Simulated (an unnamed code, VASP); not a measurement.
**CoO: VASP beside the unnamed code**

POSCAR

```
CoO
1.0
    2.5593111365      0.0000000000      0.0000000000
    0.0000000000      2.5593111365      0.0000000000
    0.0000000000      0.0000000000      2.5593111365
Co O
1 1
Direct
    0.0000000000      0.0000000000      0.0000000000
    0.5000000000      0.5000000000      0.5000000000
```

INCAR.step1

```
PREC = Accurate
ENCUT = 520
ISMEAR = 0
SIGMA = 0.02
LREAL = F
LASPH = T
NELM = 150
LMAXMIX = 4
LDAU = T
LDAUTYPE = 2
LDAUL = 2 -1
LDAUU = 3.32 0
LDAUJ = 0 0
NBANDS = 14
GGA = PE
ALGO = Normal
EDIFF = 1E-4
LWAVE = T
LCHARG = F
```

The input INCAR.step2:

```
PREC = Accurate
ENCUT = 520
EDIFF = 1E-6
ISMEAR = 0
SIGMA = 0.02
LREAL = F
LASPH = T
NELM = 150
ALGO = Normal
ISIF = 2
LWAVE = F
LCHARG = T
LMAXMIX = 4
LDAU = T
LDAUTYPE = 2
LDAUL = 2 -1
LDAUU = 3.32 0
LDAUJ = 0 0
LDAUPRINT = 1
METAGGA = R2SCAN
LMIXTAU = T
LELF = T
LVHAR = T
NBANDS = 14
ISTART = 1
```

Contents of KPOINTS:

```
Automatic mesh
0
Gamma
  10 10 10
```

Input for the unnamed code:

```yaml
crystal:
  lattice:
    - [2.5593111365, 0.0, 0.0]
    - [0.0, 2.5593111365, 0.0]
    - [0.0, 0.0, 2.5593111365]
  atoms:
    - { symbol: Co, position: [0.0, 0.0, 0.0] }
    - { symbol: O, position: [0.5, 0.5, 0.5] }
basis:
  ecutwfc: 500
kpoints:
  mp_grid: { grid: [10, 10, 10] }
hamiltonian:
  xc: r2scan
  hubbard: { sites: [{ species: Co, l: d, u_eff: 3.32 }] }
scf:
  occupations: { method: gaussian, width: 0.02 }
output:
  forces: true
  stress: true
  eigenvalues: true
```

Alike in both runs: task single point; functional r2SCAN; k mesh 10 × 10 × 10; occupations gaussian, width 0.02 eV; no spin polarisation; Hubbard terms Co d U = 3.32 eV.

|  | VASP | unnamed code |
| --- | --- | --- |
| version | VASP 6.6.1 | unnamed code |
| potentials or method | VASP PAW PBE potentials, release 64 (Co, O) | scalar-relativistic, plane waves, PAW |
| plane-wave cutoff (eV) | 520 | 500 |
| valence electrons in the cell | 15 | 23 |

```tsv
	VASP	unnamed code	unnamed code less VASP
gap on the k mesh at the Fermi level (eV)	none	none	-
pressure (GPa)	-10.1	-6.6	+3.44
```

The programs project onto different local orbitals, so the same U acts differently. A gap of «none» marks a metal or a gap that the smearing closes. The two sets of potentials don't hold the same shells in valence. The unnamed code warned: «filled_band_counts_differ_across_k_points».

Caveats: the PAW data sets were made with another functional, which shifts forces and pressure a little (VASP); an odd number of electrons without spin polarisation forces a metal; a magnetic or distorted state may lie lower; the run has no spin polarisation; U without spin polarisation on a metal has little footing. Spin polarisation is off, so any magnetic state and its effect on volume and gap are missing.

Cost of the runs:

|  | VASP | unnamed code |
| --- | --- | --- |
| wall time | not given | 1.7 s |
| run on | 1 core | 1 thread |
| processor | AMD EPYC 9R45 (Zen 5) | AMD EPYC 9R45 (Zen 5) |
| launch command | `mpirun -np 1 vasp_std > vasp.out` | `dft run input.yaml --threads 1 --pin off --max-ram 2560MiB --backend cpu --events-out ev --progress --plain --runs-dir out` |

Each time is that of a single run on a host shared with other jobs, which can slow it. A time includes anything else that the run computed. The unnamed code was a development build.
